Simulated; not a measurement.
```yaml
crystal:
  lattice:
    - [3.807603863, 0.0, 0.0]
    - [0.0, 3.807603863, 0.0]
    - [0.0, 0.0, 3.807603863]
  atoms:
    - { symbol: Ca, position: [0.0, 0.0, 0.0] }
    - { symbol: Ti, position: [0.5, 0.5, 0.5] }
    - { symbol: O, position: [0.0, 0.5, 0.5] }
    - { symbol: O, position: [0.5, 0.5, 0.0] }
    - { symbol: O, position: [0.5, 0.0, 0.5] }
basis:
  ecutwfc: 420
  ecutrho_ratio: 4
kpoints:
  mp_grid: { grid: [8, 8, 8] }
hamiltonian:
  xc: pbe
scf:
  occupations: { method: gaussian, width: 0.05 }
output:
  forces: true
  stress: true
  eigenvalues: true
```

Problem. What does this input ask for?

Solution. It asks for a single-point calculation of CaTiO3 with PBE (scalar-relativistic), a cutoff of 420 eV (density cutoff 4 times that), a Γ-centred 8×8×8 mesh and Gaussian smearing of 0.05 eV, without spin polarisation. Forces, stress and eigenvalues are wanted.

Problem. How large is the problem?

Solution. 40 valence electrons, 1045 plane waves at Γ, 48 symmetry operations and 35 irreducible k-points; it took 6 SCF iterations in all.

Launched as:
```sh
dft run input.yaml --threads 4 --pin off --max-ram 7168MiB --backend cpu --events-out ev --progress --plain --runs-dir out
```

Problem. About how long does the run take on 4 threads of Intel(R) Xeon(R) 6975P-C (Granite Rapids), on a shared host, and how much memory does it need?

Solution. About 0.52 s, with a peak of 0.41 GiB.

The compound is reported in the structure type of the start. The ideal cubic cell shuts out tilts of the octahedra, which such structures often take.
